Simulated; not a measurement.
## TiGe4W under compression: one row to predict

It was reached by relaxing an invented guess, and it needn't be the stable form of this composition.

Level of theory: DFT PBE, scalar-relativistic, plane waves, PAW. Cutoff 420 eV, Γ-centred 8×8×8 mesh (6-atom cell), Gaussian smearing of 0.10 eV, no spin polarisation.

```xyz
6
Lattice="0.0000 4.3655 4.4012 2.4696 0.0000 4.4012 2.4696 4.3655 0.0000" Properties=species:S:1:pos:R:3 pbc="T T T"
Ti    0.0000    0.0000    0.0000
Ge    2.4696    5.7370    4.4012
Ge    1.2348    0.7589    2.2006
Ge    2.4696    2.9940    4.4012
Ge    1.2348    3.6066    2.2006
W     3.7043    6.5482    6.6018
```

The cell was set to several volumes, with shape and atoms relaxed at each where symmetry leaves them free. Pressure is positive in compression, and energies count from the lowest row. No row has a gap on its mesh.

```
row  V (Å³/atom)  P (GPa)  ΔE (meV/atom)
  1       13.918    23.06          120.4
  2       14.393        ?              ?
  3       14.867     9.49           26.3
  4       15.342     4.32            6.2
  5       15.816     0.01            0.0
  6       16.291    -3.60            5.4
  7       16.765    -6.61           20.5
  8       17.398    -9.83           53.1
```

Question: Find B = −V·ΔP/ΔV from rows 4 and 6 and from rows 1 and 3, and from the two its slope B′ and its value B0 at zero pressure.

Answer: Rows 4 and 6 give −(15.342 + 16.291)/2 × (-3.60 − (4.32))/(16.291 − 15.342) = 132.0 GPa at a mean pressure of 0.36 GPa. Rows 1 and 3 give −(13.918 + 14.867)/2 × (9.49 − (23.06))/(14.867 − 13.918) = 205.8 GPa at a mean pressure of 16.27 GPa. So B′ = (205.8 − 132.0)/(16.27 − (0.36)) = 4.64 and B0 = 132.0 − 4.64 × (0.36) = 130.3 GPa. A third-order Birch–Murnaghan fit to all the energies gives B0 = 130.6 GPa and B′ = 5.1.

Question: Estimate the pressure and energy of row 2.

Answer: From row 5, V0 = 15.816 × (1 + (0.01)/130.3) = 15.817 Å³/atom. Murnaghan's form P = (B0/B′)·[(V0/V)^B′ − 1] gives (130.3/4.64) × [(15.817/14.393)^4.64 − 1] = 15.42 GPa; the computed pressure is 15.68 GPa, so the estimate is off by -0.26 GPa. The work of compression from row 3, with the mean of the two pressures, gives ΔE = 26.3 + (15.42 + 9.49)/2 × (14.867 − 14.393)/160.2 × 1000 = 63.2 meV/atom (1 eV/Å³ = 160.2 GPa); the computed value is 63.3 meV/atom.

These runs have no spin–orbit coupling, which can matter for W. All volumes keep the k mesh of the relaxed cell. A later test with randomly moved atoms came back to the same energy, though modes that don't fit the test's cell weren't probed.

Wall time of the runs with 6 atoms in the input, where recorded: PBE cell relaxation (2 runs), 30 s to 2.1 min each; PBE fixed-volume relaxation (7 runs), 98 s to 3.1 min each. They ran on one thread of Intel Xeon 6975P-C (Granite Rapids). Launch command: `dft run input.yaml --threads 1 --pin off --max-ram 2560MiB --backend cpu --events-out ev --progress --plain --runs-dir out`. Each time covers all that its run computed. The hosts were shared, so the times are rough. The program was a development build.
